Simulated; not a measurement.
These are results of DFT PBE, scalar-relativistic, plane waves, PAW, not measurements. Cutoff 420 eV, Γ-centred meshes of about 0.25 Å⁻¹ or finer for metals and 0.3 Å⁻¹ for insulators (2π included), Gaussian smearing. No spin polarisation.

A search over trial structures of GeB2C2 gave this relaxed cell.

```
CELL_PARAMETERS angstrom
1.36561 0.78844 8.75637
-1.36561 0.78844 8.75637
0.00000 -1.57687 8.75637
ATOMIC_POSITIONS crystal
Ge 0.00000 0.00000 0.00000
B 0.75372 0.75372 0.75372
B 0.24628 0.24628 0.24628
C 0.91659 0.91659 0.91659
C 0.08341 0.08341 0.08341
```

Task: Does it survive phonon and random-displacement tests?

Result: As far as tested, yes. The phonons at Γ show no imaginary mode. (Phonon run: 12×12×12 k mesh, Gaussian smearing of 0.10 eV.) After random moves of the atoms it relaxes back. Other q points weren't tested. The optical modes at Γ run from 106 to 750 cm⁻¹. Ge is surrounded by 2 C at 2.19 Å, 6 Ge at 2.73 Å and 6 B at 2.78 Å; around B lie 3 C at 1.58 Å, 6 B at 2.73 Å and 3 Ge at 2.78 Å; around C lie 3 B at 1.58 Å and 1 Ge at 2.19 Å.

No dispersion correction is applied, so the spacing and binding between layers, chains or molecules are poorly described. Phonons of metals hang on the k mesh and the smearing.

Wall-clock times, where recorded: PBE cell relaxation (5 atoms), 2.1 min on one thread; PBE phonon run, 8.8 min on 3 threads. They ran on Intel Xeon Platinum 8259CL (Skylake/Cascade Lake). This isn't a like-for-like benchmark. The hosts were shared, so the times are rough. The program was a development build.
